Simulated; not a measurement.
## Relaxation of ZrP in the NiAs-type structure, step by step

The computed numbers are results of PBE, scalar-relativistic (no spin polarisation) in a plane-wave PAW code at 420 eV, 10×10×6 k-mesh, Gaussian smearing of 0.05 eV; PAW files: the program's generated set soft_2.

The start was a prototype's sites filled with these elements. The Crystallography Open Database lists the compound in space group Fm-3m (rock salt), so this is a trial structure.

```yaml
crystal:
  lattice:
    - [3.9742192025, 0.0, 0.0]
    - [-1.9871096013, 3.4417747896, 0.0]
    - [0.0, 0.0, 5.5390886039]
  atoms:
    - { symbol: Zr, position: [0.0, 0.0, 0.0] }
    - { symbol: Zr, position: [0.0, 0.0, 0.5] }
    - { symbol: P, position: [0.3333333333, 0.6666666667, 0.25] }
    - { symbol: P, position: [0.6666666667, 0.3333333333, 0.75] }
basis:
  ecutwfc: 420
  ecutrho_ratio: 4
kpoints:
  mp_grid: { grid: [10, 10, 6] }
hamiltonian:
  xc: pbe
scf:
  occupations: { method: gaussian, width: 0.05 }
output:
  forces: true
  stress: true
  eigenvalues: true
relax:
  f_tol: 0.01
  max_steps: 60
  cell: { stress_tol: 0.04 }
```

Launched as:
```sh
dft run input.yaml --threads 2 --pin off --max-ram 2662MiB --backend cpu --events-out ev --progress --plain --runs-dir out
```

Positions (Å) and forces (eV/Å) at the first step:

```xyz
4
Lattice="3.974 0.000 0.000 -1.987 3.442 0.000 0.000 0.000 5.539" Properties=species:S:1:pos:R:3:forces:R:3 pbc="T T T"
Zr    0.000    0.000    0.000    0.000    0.000    0.000
Zr    0.000    0.000    2.770    0.000    0.000    0.000
P     0.000    2.295    1.385    0.000    0.000    0.000
P     1.987    1.147    4.154    0.000    0.000    0.000
```

Q: Where does the relaxation end?

A: After 10 further evaluations the energy is 290.0 meV/atom lower and the largest force component 0.000 eV/Å; space group P6_3/mmc.
```xyz
4
Lattice="3.692 0.000 0.000 -1.846 3.197 0.000 0.000 0.000 6.488" Properties=species:S:1:pos:R:3 pbc="T T T"
Zr    0.000    0.000    0.000
Zr    0.000    0.000    3.244
P     0.000    2.131    1.622
P     1.846    1.066    4.866
```

The course:

```csv
step,E − E(end) (meV/atom),largest force component (eV/Å),P (GPa),a (Å),b (Å),c (Å),accepted
1,289.97,0.000,7.65,3.974,3.974,5.539,yes
2,148.91,0.000,1.48,3.941,3.941,5.814,yes
3,54.17,0.000,-0.33,3.853,3.853,6.084,yes
4,5.42,0.000,-0.21,3.740,3.740,6.361,yes
5,2.37,0.000,0.09,3.706,3.706,6.439,yes
6,2.20,0.000,0.06,3.698,3.698,6.461,yes
7,2.19,0.000,-0.01,3.696,3.696,6.469,yes
8,0.07,0.000,0.13,3.696,3.696,6.469,yes
9,0.00,0.000,0.05,3.691,3.691,6.487,yes
10,0.00,0.000,0.00,3.692,3.692,6.488,yes
11,0.00,0.000,0.00,3.692,3.692,6.488,yes
```

Late in the path the plane-wave basis is renewed for the changed cell, which shifts energy and pressure at the same geometry (Pulay error), so rows before the renewal hold an offset.

Step 5 in full:

```xyz
4
Lattice="3.706 0.000 0.000 -1.853 3.210 0.000 0.000 0.000 6.439" Properties=species:S:1:pos:R:3:forces:R:3 pbc="T T T"
Zr    0.000    0.000    0.000    0.000    0.000    0.000
Zr    0.000    0.000    3.220    0.000    0.000    0.000
P     0.000    2.140    1.610    0.000    0.000    0.000
P     1.853    1.070    4.829    0.000    0.000    0.000
```

Cost: 33 s on 2 threads of Arm Neoverse V1, on a shared host, peak memory 0.39 GiB.
